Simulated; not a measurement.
The calculation used DFT PBE, scalar-relativistic, plane waves, PAW. Settings: cutoff 420 eV, Γ-centred meshes spaced at most about 0.3 Å⁻¹, and about 0.25 Å⁻¹ or finer for metals (2π included), Gaussian smearing. No spin polarisation.

All energies are static (0 K, no zero-point motion).

Two relaxed structures of ScH₅:

1.

```yaml
crystal:
  lattice:
    - [3.39443, 0.00000, 0.00000]
    - [-1.69722, 2.93967, 0.00000]
    - [0.00000, 0.00000, 3.98750]
  atoms:
    - { symbol: Sc, position: [0.00000, 0.00000, 0.50000] }
    - { symbol: H, position: [0.33333, 0.66667, 0.66884] }
    - { symbol: H, position: [0.66667, 0.33333, 0.66884] }
    - { symbol: H, position: [0.66667, 0.33333, 0.33116] }
    - { symbol: H, position: [0.33333, 0.66667, 0.33116] }
    - { symbol: H, position: [0.00000, 0.00000, 0.00000] }
```

2.

```yaml
crystal:
  lattice:
    - [0.00000, 2.55417, 2.55417]
    - [2.55417, 0.00000, 2.55417]
    - [2.55417, 2.55417, 0.00000]
  atoms:
    - { symbol: Sc, position: [0.00000, 0.00000, 0.00000] }
    - { symbol: H, position: [0.25000, 0.25000, 0.25000] }
    - { symbol: H, position: [0.62239, 0.62239, 0.62239] }
    - { symbol: H, position: [0.13282, 0.62239, 0.62239] }
    - { symbol: H, position: [0.62239, 0.62239, 0.13282] }
    - { symbol: H, position: [0.62239, 0.13282, 0.62239] }
```

Task: Which is lower in energy, and by how much?

Result: Cell 1 is lower, by 227 meV/atom. Cell 1 has space group P6/mmm (No. 191), 6.6 Å³/atom and no gap on its mesh; cell 2 has space group F-43m (No. 216), 5.6 Å³/atom and no gap. Counting H atoms around Sc (those within 1.25 times the shortest such distance or 1.15 times the sum of covalent radii, 1.27 where that leaves under three), cell 1 has Sc 14 and cell 2 has Sc 16. The lower one is the more open, so pressure narrows the difference. Even the lower one lies +0.06 eV/atom against the reference forms of the elements (uncorrected), a margin that errors in the energy of the gaseous reference can exceed. In cell 1, around Sc lie 14 H at 1.99–2.07 Å; around H on a site of symmetry 3m lie 1 H at 1.35 Å, 3 H at 1.96 Å, 3 Sc at 2.07 Å and 6 H at 2.36–2.38 Å; H on a site of symmetry 6/mmm is surrounded by 2 Sc at 1.99 Å and 12 H at 2.36 Å. In cell 2, Sc is surrounded by 16 H at 2.12–2.21 Å; H on a site of symmetry -43m has 12 H at 2.11 Å and 4 Sc at 2.21 Å; H on a site of symmetry 3m is surrounded by 6 H at 1.77–1.84 Å, 3 H at 2.11 Å and 3 Sc at 2.12 Å. Both come from invented guesses.

With hydrogen, zero-point motion can shift such differences by 10 meV/atom or more. Cells relaxed within their symmetry can be saddle points.
